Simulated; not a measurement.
## Structures of Ca$_{3}$As: which is lowest?

Plane-wave DFT with scalar-relativistic PAW potentials, cutoff 420 eV, Γ-centred meshes chosen by cell and gap, Gaussian smearing with energies taken to zero width. Every cell was relaxed (cell and atoms) in a run of its own, within the symmetry of its start. Functional: PBE.

Relaxed structures (starts from databases or built by putting these elements on another compound's sites):
A. Pm-3m, 4 atoms in the computed cell, a = 4.854 Å; sites (symmetry × multiplicity) Ca 4/mm.m × 3, As m-3m × 1; start: built
B. P6_3/mmc, 8 atoms in the computed cell, a = 5.366 Å, c = 9.713 Å; sites (symmetry × multiplicity) Ca -6m2 × 2 + 3m. × 4, As -6m2 × 2; start: built
C. P6_3/mmc, 8 atoms in the computed cell, a = 6.894 Å, c = 5.617 Å; sites (symmetry × multiplicity) Ca mm2 × 6, As -6m2 × 2; start: built

Q: Rank them by energy. Could pressure change the order?

A:
| structure | group | E − E(lowest) (meV/atom) | V (Å³/atom) | gap on mesh (eV) |
| --- | --- | --- | --- | --- |
| A | Pm-3m | 0.0 | 28.59 | 0.00 |
| B | P6_3/mmc | 5.2 | 30.27 | 0.00 |
| C | P6_3/mmc | 23.1 | 28.90 | 0.00 |

A is lowest, 5 meV/atom under B. The lowest is also the densest of these, so pressure wouldn't bring one of the others in at first order. Other structures may lie lower than all of these, and vibrations aren't counted.

Cost: 3 timed runs behind this (PBE cell relaxation; inputs of 4 to 8 atoms) took 11 s to 2.1 min of wall time each, on one thread of Intel Xeon 6975P-C (Granite Rapids). Launch command: `dft run input.yaml --threads 1 --pin off --max-ram 2560MiB --backend cpu --events-out ev --progress --plain --runs-dir out`. The hosts were shared, so the times are rough. The program was a development build.
